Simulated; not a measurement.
## P started on a Si site in diamond Si, 64 atoms, charge 0

Level of theory: DFT, PBEsol, PAW, plane waves.

Command:

```sh
dft run in.yaml --threads 32 --pin off --max-ram 171000MiB --runs-dir r --events-out ev --progress --plain --backend cuda --devices 0,
```

The input less its lattice and atoms (starting moments on atoms near the defect: 1 μB in all):

```yaml
crystal:
  symmetry: { detect: false }
kpoints:
  mp_grid: { grid: [1, 1, 1], shift: [0.25, 0.25, 0.25] }
hamiltonian:
  xc: pbesol
magnetization:
  spin_polarized: true
scf:
  occupations: { method: fermi_dirac, width: 0.01 }
relax:
  f_tol: 0.03
  max_steps: 80
  escape_saddle: false
  adjacent_minimum: "off"
output:
  forces: true
  eigenvalues: true
  populations: true
```

Start:

```
Si P
1.0
    10.86558    0.00000    0.00000
     0.00000   10.86558    0.00000
     0.00000    0.00000   10.86558
Si P
63 1
Direct
  0.00096 0.00209 0.00023
  0.00172 0.00333 0.49931
  0.99692 0.49832 0.99924
  0.00104 0.50019 0.50230
  0.49803 0.00364 0.00041
  0.49961 0.99741 0.50262
  0.49920 0.50050 0.00182
  0.12752 0.12263 0.12286
  0.12370 0.12467 0.62477
  0.12615 0.62429 0.12352
  0.12691 0.62460 0.62925
  0.62169 0.12358 0.12772
  0.62554 0.12518 0.62488
  0.62722 0.62733 0.12488
  0.62693 0.62457 0.62409
  0.25153 0.25135 0.00313
  0.24979 0.25293 0.50018
  0.24974 0.75234 0.99754
  0.24656 0.75083 0.50113
  0.74677 0.25125 0.00229
  0.74987 0.25034 0.49813
  0.74663 0.75049 0.99920
  0.75013 0.74942 0.50017
  0.37127 0.37397 0.12050
  0.37568 0.37520 0.62366
  0.37386 0.87566 0.12332
  0.37523 0.87454 0.62480
  0.87421 0.37297 0.12208
  0.87928 0.37404 0.62625
  0.87592 0.87374 0.12692
  0.87580 0.87103 0.62515
  0.24945 0.99990 0.25004
  0.24747 0.00217 0.74932
  0.25082 0.50137 0.24903
  0.25200 0.49613 0.75143
  0.75086 0.99967 0.24889
  0.74791 0.00313 0.74793
  0.74922 0.49832 0.25067
  0.74765 0.50196 0.75208
  0.37738 0.12430 0.37321
  0.37781 0.12518 0.87542
  0.37489 0.62828 0.37912
  0.37557 0.62242 0.87346
  0.87334 0.12563 0.37445
  0.87810 0.12599 0.87490
  0.87818 0.62348 0.37665
  0.87349 0.62800 0.87456
  0.99882 0.25026 0.25022
  0.00028 0.25274 0.75170
  0.00164 0.75348 0.25010
  0.00032 0.75091 0.74740
  0.49778 0.24944 0.24979
  0.49865 0.25051 0.75050
  0.49623 0.74890 0.25016
  0.50180 0.74980 0.75047
  0.12455 0.37651 0.37501
  0.12528 0.37705 0.87298
  0.12437 0.87786 0.37597
  0.12605 0.87080 0.87487
  0.62391 0.37734 0.37456
  0.62336 0.37577 0.87653
  0.62415 0.87391 0.37202
  0.62225 0.87294 0.87278
  0.50436 0.50294 0.49873
```

Steps:

```tsv
step	energy less the first (eV)	largest force component (eV/Å)
start	0.000	1.049
1	-0.551	0.341
2	-0.590	0.063
3	-0.593	0.007
```

A structure on the way, about -0.55 eV from the start:

```
Si P
1.0
    10.86558    0.00000    0.00000
     0.00000   10.86558    0.00000
     0.00000    0.00000   10.86558
Si P
63 1
Direct
  0.99982 0.00047 0.00018
  0.00010 0.00079 0.49906
  0.99858 0.49979 0.99915
  0.00040 0.49997 0.50063
  0.49866 0.00097 0.99956
  0.50048 0.00018 0.50036
  0.50002 0.49974 0.00061
  0.12534 0.12456 0.12503
  0.12522 0.12532 0.62538
  0.12574 0.62591 0.12576
  0.12543 0.62604 0.62644
  0.62491 0.12568 0.12579
  0.62662 0.12490 0.62584
  0.62605 0.62596 0.12556
  0.62501 0.62419 0.62373
  0.24995 0.25091 0.00084
  0.25003 0.25099 0.49819
  0.24911 0.75085 0.99829
  0.25037 0.75014 0.50065
  0.74972 0.25072 0.00019
  0.74899 0.25159 0.50040
  0.74884 0.75059 0.99975
  0.74974 0.74918 0.49831
  0.37373 0.37414 0.12356
  0.37470 0.37385 0.62598
  0.37410 0.87446 0.12469
  0.37549 0.87652 0.62448
  0.87426 0.37462 0.12471
  0.87662 0.37471 0.62560
  0.87456 0.87563 0.12602
  0.87466 0.87360 0.62474
  0.24964 0.99931 0.24987
  0.24964 0.00052 0.75008
  0.25023 0.49895 0.25012
  0.25129 0.50056 0.75048
  0.74991 0.00031 0.25018
  0.75035 0.99994 0.74981
  0.75037 0.50076 0.25086
  0.74900 0.49865 0.74926
  0.37519 0.12466 0.37459
  0.37571 0.12663 0.87481
  0.37597 0.62712 0.37472
  0.37583 0.62504 0.87541
  0.87320 0.12684 0.37514
  0.87544 0.12527 0.87564
  0.87658 0.62482 0.37592
  0.87319 0.62623 0.87416
  0.99880 0.25004 0.24985
  0.99937 0.25032 0.75065
  0.99934 0.75127 0.25008
  0.99904 0.75078 0.74956
  0.49814 0.24993 0.25068
  0.50105 0.25042 0.75007
  0.50035 0.75088 0.25011
  0.49902 0.75013 0.74914
  0.12412 0.37524 0.37466
  0.12564 0.37562 0.87328
  0.12541 0.87498 0.37508
  0.12483 0.87457 0.87485
  0.62487 0.37713 0.37499
  0.62519 0.37530 0.87573
  0.62541 0.87570 0.37472
  0.62437 0.87416 0.87385
  0.49960 0.50045 0.49946
```

End:

```
Si P
1.0
    10.86558    0.00000    0.00000
     0.00000   10.86558    0.00000
     0.00000    0.00000   10.86558
Si P
63 1
Direct
  0.99967 0.00007 0.99980
  0.99918 0.99971 0.49904
  0.99916 0.49948 0.99923
  0.00016 0.50034 0.50011
  0.49900 0.99969 0.99918
  0.50007 0.00054 0.50009
  0.50007 0.50036 0.00026
  0.12507 0.12545 0.12520
  0.12550 0.12588 0.62528
  0.12543 0.62565 0.12557
  0.12539 0.62601 0.62574
  0.62528 0.12581 0.12557
  0.62572 0.12571 0.62576
  0.62567 0.62599 0.12554
  0.62414 0.62446 0.62412
  0.24951 0.25013 0.99905
  0.25009 0.25051 0.49817
  0.24963 0.75032 0.99983
  0.25076 0.75026 0.50087
  0.74984 0.25006 0.99983
  0.74971 0.25128 0.50087
  0.75000 0.75058 0.99970
  0.74926 0.74973 0.49811
  0.37470 0.37506 0.12444
  0.37513 0.37542 0.62537
  0.37483 0.87438 0.12573
  0.37501 0.87615 0.62541
  0.87395 0.37516 0.12574
  0.87572 0.37535 0.62539
  0.87505 0.87546 0.12528
  0.87437 0.87477 0.62560
  0.24976 0.99940 0.24972
  0.24975 0.00020 0.74998
  0.25015 0.49857 0.25022
  0.25098 0.50117 0.74982
  0.74996 0.00017 0.24983
  0.75029 0.99997 0.75019
  0.74993 0.50113 0.25090
  0.74933 0.49842 0.74938
  0.37476 0.12476 0.37483
  0.37475 0.12632 0.87400
  0.37510 0.62590 0.37517
  0.37503 0.62575 0.87593
  0.87389 0.12629 0.37490
  0.87508 0.12561 0.87521
  0.87573 0.62572 0.37518
  0.87425 0.62617 0.87441
  0.99896 0.25004 0.24968
  0.99975 0.25004 0.74996
  0.99970 0.75028 0.24982
  0.99957 0.75056 0.75014
  0.49818 0.25049 0.25018
  0.50083 0.25121 0.74981
  0.50078 0.75027 0.25085
  0.49804 0.74962 0.74932
  0.12432 0.37507 0.37472
  0.12572 0.37530 0.87392
  0.12574 0.87441 0.37482
  0.12516 0.87553 0.87510
  0.62539 0.37554 0.37513
  0.62535 0.37537 0.87581
  0.62534 0.87616 0.37506
  0.62564 0.87479 0.87430
  0.49907 0.49948 0.49911
```

Self-consistency was reached.

Time: 6.1 s of wall time on one NVIDIA GB300 with 32 processor threads, on a host shared with other runs; peak host memory 2 GiB.

How much energy did the relaxation gain, and which atom moved most?

0.59 eV in 3 steps, from a start with small random displacements; atom 64 (P) moved 0.07 Å, the median atom 0.03 Å (drift of the whole cell removed).

The moment started at 1 μB and ended at 1.0 μB; no other spin state is shown. The one k point has no symmetry partners, which can distort the end along one axis.
